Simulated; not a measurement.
**From formation energies to a reaction energy: Zn5CdO6**

Computed with an electronic-structure code, DFT PBE, scalar-relativistic, plane waves, PAW. Settings: cutoff 420 eV, Γ-centred meshes spaced at most about 0.3 Å⁻¹, and about 0.25 Å⁻¹ or finer for metals (2π included), Gaussian smearing. No spin polarisation.

Formation energies are uncorrected and refer to the elements' standard structures at the same level (O₂ as a molecule).

Temperature and zero-point effects are left out. For metals, differences of a few meV/atom aren't resolved.

A trial structure of Zn5CdO6 (reached from: Zn and Cd ordered on zinc blende sites; relaxed: space group P-4m2 (No. 115), a = 3.313 Å, c = 14.194 Å) has a formation energy of -1.336 eV/atom. At its composition the lowest mixture among the elements and 7 reference phases computed alike (others may be missing) consists of these:

```csv
phase,source,ΔE_f (eV/atom)
CdO (Fm-3m),textbook type,-1.010
ZnO (P6_3mc),COD,-1.424
```

Task: Write the balanced decomposition and find its energy per atom, per formula unit and per mole of formula units.

Result: Balancing Zn, Cd and O gives Zn5CdO6 → CdO + 5 ZnO. The left side holds 12 atoms, and the products take 2/12 (CdO) and 10/12 (ZnO) of them. The mixture therefore lies at 2/12 × (-1.010) + 10/12 × (-1.424) = -1.355 eV/atom. The reaction energy is -1.355 − (-1.336) = -0.019 eV/atom. Times 12 atoms that is -0.228 eV per Zn5CdO6, and times 96.485 it is -22 kJ per mole of Zn5CdO6. Decomposition is downhill, so the trial structure is unstable against this mixture. A margin this small is within the errors of the functional.
